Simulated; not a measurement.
# Calculated coordination and O-17 quadrupole coupling for WO2 at a changed volume

Cell: a diffraction structure from the COD, relaxed with PBE at fixed cell and then changed (volume scaled by 1.06, ions relaxed).

Space group P2_1/c (No. 14); a = 5.6726, b = 4.9947, c = 5.7755 Å, β = 120.44°.

| site | Wyckoff | site symmetry | x | y | z |
| --- | --- | --- | --- | --- | --- |
| W | 4e | 1 | 0.7715 | 0.0062 | 0.7849 |
| O5 | 4e | 1 | 0.8895 | 0.7784 | 0.1207 |
| O9 | 4e | 1 | 0.6084 | 0.3000 | 0.9088 |

One atom of each set is listed.

Level of theory: DFT, PBE, plane waves and PAW, scalar-relativistic, collinear spin, 420 eV cutoff, Γ-centred 8×8×8 k-points, Fermi–Dirac smearing 0.05 eV. Start moments as typed (μB): 2 on each W, none on the rest.

Q(O-17) = -25.58 mb.

Problem. Rank these O sites by |C_Q|, smallest first.
A. O5: 3 W at 2.00–2.05 Å; also 1 W at 3.26 Å
B. O9: 3 W at 2.05–2.12 Å

Solution. B (2.11 MHz, η = 0.73), A (2.40 MHz, η = 0.62).

At O9 V_zz stands upright on the plane through its three neighbours (within 1°).

The run finds no gap above 0.1 eV (a metal, or nearly one), so the gradients can move by 10 % or more with the k-mesh. Without spin–orbit coupling the gradients at and beside W can be off by some per cent, at some sites by more. At this changed cell the PBE pressure is -9 GPa. The start moments die out, and the run ends without spin.

Cost: the run behind this (12 atoms in its input) took 3.9 min on 4 threads of Intel Xeon Platinum 8259CL (Skylake/Cascade Lake), with a peak memory of 2.8 GiB. Command: `dft run input.yaml --threads 4 --pin off --max-ram 8192MiB --backend cpu --events-out ev --progress --plain --runs-dir out`. The host was shared with other jobs. The program was a development build.
